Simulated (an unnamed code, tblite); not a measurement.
## A script for CrSe₂ (GFN2-xTB)

These are simulated results from tblite 0.8.0, not measurements. The cell was built from a prototype and was relaxed with r2SCAN in plane waves (unnamed code). It may be hypothetical. It is a single sheet, repeated along a and b, with vacuum along c. All runs are without spin polarisation, and a magnetic state may lie lower.

The sheet's in-plane cell has a = 3.233 Å, b = 3.233 Å (γ = 120.0°), and its outermost atoms lie 3.10 Å apart along the normal. Around Cr lie 6 Se at 2.43 Å; around Se lie 3 Cr at 2.43 Å.

tblite solves periodic systems at the zone centre alone, so the script builds a cluster of 3×3×1 conventional cells (27 atoms), which folds in a coarse mesh of k points.

The script, run.py:

```python
import json
from ase import Atoms
from ase.build import make_supercell
from ase.units import Bohr, GPa, Hartree
from tblite.interface import Calculator

atoms = Atoms(['Cr', 'Se', 'Se'],
              cell=[[3.23300725, 0.0, 0.0], [-1.61650363, 2.79986641, 0.0], [0.0, 0.0, 29.99834864]],
              scaled_positions=[[0.0, 0.0, 0.300016514], [0.333333333, 0.666666667, 0.351657479], [0.666666667, 0.333333333, 0.24837555]],
              pbc=True)
cluster = make_supercell(atoms, [[3, 0, 0], [0, 3, 0], [0, 0, 1]])
calc = Calculator('GFN2-xTB', cluster.numbers, cluster.positions / Bohr, lattice=cluster.cell[:] / Bohr, periodic=cluster.pbc)
calc.set('temperature', 0.02 / Hartree)
calc.set('max-iter', 150)
res = calc.singlepoint()
levels = res.get('orbital-energies') * Hartree
nv = round(res.get('orbital-occupations').sum() / 2)
cells = len(cluster) // len(atoms)
out = {'energy_per_cell': res.get('energy') * Hartree / cells, 'homo': levels[nv - 1], 'lumo': levels[nv],
       'stress': (-res.get('virial') * Hartree / cluster.get_volume() / GPa).tolist(), 'charges': res.get('charges')[:len(atoms)].tolist(), 'electrons': 2 * nv / cells}
json.dump(out, open('results.json', 'w'))
for key, value in out.items():
    print(key, value)
```

Command: `python run.py`.

The log:

```
------------------------------------------------------------
  cycle        total energy    energy error   density error
------------------------------------------------------------
      1     -64.59504309815  -6.4758719E+01   1.0233248E+00
      2      18.74119644210   8.3336240E+01   1.5399389E+00
      3     -63.47036128695  -8.2211558E+01   8.9812068E-01
      4     -63.87061763329  -4.0025635E-01   5.3499100E-01
      5     -76.28887828472  -1.2418261E+01   1.3826991E-01
      6     -76.16407482956   1.2480346E-01   1.2144153E-01
      7     -69.25272869737   6.9113461E+00   3.3475813E-01
      8     -75.74450338768  -6.4917747E+00   1.4848576E-01
      9     -66.82408078400   8.9204226E+00   4.5959336E-01
     10     -75.50042017174  -8.6763394E+00   1.4889097E-01
     11     -73.55250093936   1.9479192E+00   2.4231957E-01
     12     -75.68722920517  -2.1347283E+00   1.3528463E-01
     13     -75.63948952999   4.7739675E-02   1.3277450E-01
     14     -75.60308132149   3.6408209E-02   1.3990093E-01
     15     -75.72049771486  -1.1741639E-01   1.2323931E-01
     16     -75.90666920409  -1.8617149E-01   1.0798374E-01
     17     -76.03029839967  -1.2362920E-01   9.2127218E-02
     18     -76.12427229222  -9.3973893E-02   7.5351672E-02
     19     -76.23282110415  -1.0854881E-01   5.1525339E-02
     20     -76.26864420783  -3.5823104E-02   4.2465536E-02
     21     -76.30386942390  -3.5225216E-02   2.4512896E-02
     22     -76.27312348007   3.0745944E-02   3.2500811E-02
     23     -76.31177161777  -3.8648138E-02   1.9230641E-02
     24     -76.31517909537  -3.4074776E-03   1.5444473E-02
     25     -76.31816039406  -2.9812987E-03   1.3534784E-02
     26     -76.31788473896   2.7565510E-04   1.3795401E-02
     27     -76.31463510540   3.2496336E-03   1.5745770E-02
     28     -76.31120334069   3.4317647E-03   1.6503113E-02
     29     -76.31727448573  -6.0711450E-03   1.3245739E-02
     30     -76.31740525310  -1.3076737E-04   1.2411643E-02
     31     -76.31959137712  -2.1861240E-03   8.1925490E-03
     32     -76.31977495493  -1.8357781E-04   6.5255223E-03
     33     -76.32073034137  -9.5538644E-04   4.0900129E-03
     34     -76.32085194397  -1.2160260E-04   2.9408766E-03
     35     -76.32100878505  -1.5684108E-04   1.8618772E-03
     36     -76.32107729685  -6.8511800E-05   1.1391118E-03
     37     -76.32107640767   8.8917810E-07   9.8544838E-04
     38     -76.32109702389  -2.0616215E-05   6.9813821E-04
     39     -76.32111009745  -1.3073566E-05   4.4638229E-04
     40     -76.32110981154   2.8591103E-07   4.3158648E-04
     41     -76.32110006167   9.7498765E-06   6.2213368E-04
     42     -76.32109992050   1.4117030E-07   6.2445830E-04
     43     -76.32109963160   2.8889315E-07   6.2881936E-04
     44     -76.32110089335  -1.2617470E-06   6.0585108E-04
     45     -76.32110487413  -3.9807795E-06   5.2975391E-04
     46     -76.32111330093  -8.4267986E-06   3.3284046E-04
     47     -76.32111587104  -2.5701177E-06   2.4244902E-04
     48     -76.32111685047  -9.7942855E-07   1.7906539E-04
     49     -76.32111796047  -1.1099954E-06   9.3452163E-05
     50     -76.32111792374   3.6731734E-08   9.7461008E-05
     51     -76.32111781052   1.1322003E-07   1.0736381E-04
     52     -76.32111769462   1.1589903E-07   1.0708820E-04
     53     -76.32111769718  -2.5599576E-09   1.0727470E-04
     54     -76.32111788193  -1.8475056E-07   9.0630347E-05
     55     -76.32111790554  -2.3608777E-08   8.6684080E-05
     56     -76.32111789473   1.0808009E-08   8.8133026E-05
     57     -76.32111792305  -2.8324578E-08   8.8338099E-05
     58     -76.32111811907  -1.9601401E-07   7.4216956E-05
     59     -76.32111819680  -7.7728558E-08   5.9756976E-05
     60     -76.32111820717  -1.0376411E-08   5.1267713E-05
     61     -76.32111822608  -1.8910711E-08   4.6650644E-05
     62     -76.32111829692  -7.0838510E-08   2.9277001E-05
     63     -76.32111830955  -1.2623644E-08   2.7618305E-05
     64     -76.32111831465  -5.1020379E-09   2.7243968E-05
     65     -76.32111831163   3.0195650E-09   2.7880037E-05
     66     -76.32111830600   5.6281522E-09   2.9924146E-05
     67     -76.32111829735   8.6457277E-09   3.2745882E-05
     68     -76.32111829498   2.3723601E-09   3.3601050E-05
     69     -76.32111829810  -3.1178047E-09   3.2496319E-05
     70     -76.32111830452  -6.4188868E-09   3.0156520E-05
     71     -76.32111831329  -8.7688932E-09   2.6716486E-05
     72     -76.32111832109  -7.7993150E-09   2.3256986E-05
     73     -76.32111832629  -5.2038587E-09   2.0542841E-05
     74     -76.32111833109  -4.7951403E-09   1.7753820E-05
------------------------------------------------------------

energy_per_cell -230.75593474650987
homo -11.018645196762316
lumo -11.018642399635663
stress [[-0.22620476825186983, -4.0041797170975584e-06, -7.035686148741681e-06], [-4.004179717110571e-06, -0.2262094069306813, 4.0518811703960804e-06], [-7.0356861486748485e-06, 4.051881170345826e-06, 0.09905119421717377]]
charges [0.4433383142827729, -0.2217017772298651, -0.22170168993118566]
electrons 18.0
```

The cycle table is in hartree for the whole cluster, and the lines after it are in eV (the energy for one cell). The printed stress is in GPa and positive in compression, and the pressure is its mean diagonal, here averaged over the vacuum too.

GFN2-xTB gives no gap at the points read. On the same cell, plane-wave PBE (unnamed code, 12×12×1 k points and the special points) gives no gap (an overlap of 0.07 eV at the points read) and r2SCAN no gap (an overlap of 0.08 eV at the points read); on shared hosts these took about 9 and 24 core-seconds on the 3-atom cell.

xTB was fitted mostly to molecules, and a small cluster samples few k points, so gaps, pressures and kinks along a curve can be far from a solid's.

The runs are scalar-relativistic, without spin-orbit coupling.
